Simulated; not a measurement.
# As started on a F site in rocksalt LiF, 64 atoms, charge −2

All numbers come from an electronic-structure code (PAW, plane waves, no spin–orbit coupling) at the single k point (¼, ¼, ¼) without its symmetry partners. The atoms were relaxed with PBEsol in a fixed cell; other functionals are single points on those atoms unless said otherwise. The valence top and gap of the host come from its small cell on a dense mesh, with the band extrema sought between the mesh points, lined up by the mean potential, PBEsol gap 9.05 eV, HSE06 gap 11.54 eV. The charge correction uses an assumed dielectric constant of 9.0.

Cell: a = 8.015 Å, b = 8.015 Å, c = 8.015 Å, α = 90.00°, β = 90.00°, γ = 90.00°.

Nearest atoms after relaxation, from the placed atom (for vacancies from the middle of the vacant sites): Li at 2.22 Å, Li at 2.22 Å, Li at 2.23 Å, Li at 2.26 Å, Li at 2.27 Å, Li at 2.27 Å, Li at 2.45 Å, F at 2.99 Å.

Chemical potentials μ are those of reference phases of the elements at zero temperature by the same functional (the usual solids, diamond for C, grey Sn, and the molecules H2, N2, O2, F2, Cl2, Br2 and S8).

| functional | E(defect) − E(host) − Σ nμ + q·E_VBM (eV) | monopole (eV) | alignment (eV) | formation energy at E_F = VBM (eV) | moment (μB) | wall time, shared host |
| --- | --- | --- | --- | --- | --- | --- |
| PBEsol | 22.51 | 1.13 | -0.05 | 23.59 | 0 (no spin) | 52 s on 7 threads of Neoverse-V2 (relaxation) |

Estimate the formation energy and moment that HSE06 gives on these atoms.

26.98 eV at E_F = VBM (25.91 eV before the monopole term 1.13 eV and the alignment -0.06 eV), moment 0 (no spin).

How does the monopole term follow by hand for this cubic cell?

q²·α·e²/(4πε₀)/(2εL) with the Madelung constant α = 2.837 and e²/4πε₀ = 14.40 eV·Å: 4 × 2.837 × 14.40 / (2 × 9.0 × 8.015) = 1.13 eV.

HSE06 one-electron levels near the gap (the ten most localised at most), from the host's valence top, not corrected for the charge's images:

```tsv
level (eV)	spin	filling	atoms sharing it	element of the atom with most weight
6.72	both	2.00	4.2	As
6.85	both	2.00	4.0	As
6.86	both	2.00	4.0	As
```

All elements are taken at their own reference at once; growth conditions shift these energies, within the limits that competing phases set.

One k point and a cell of this size can leave errors of several tenths of an eV in such numbers.
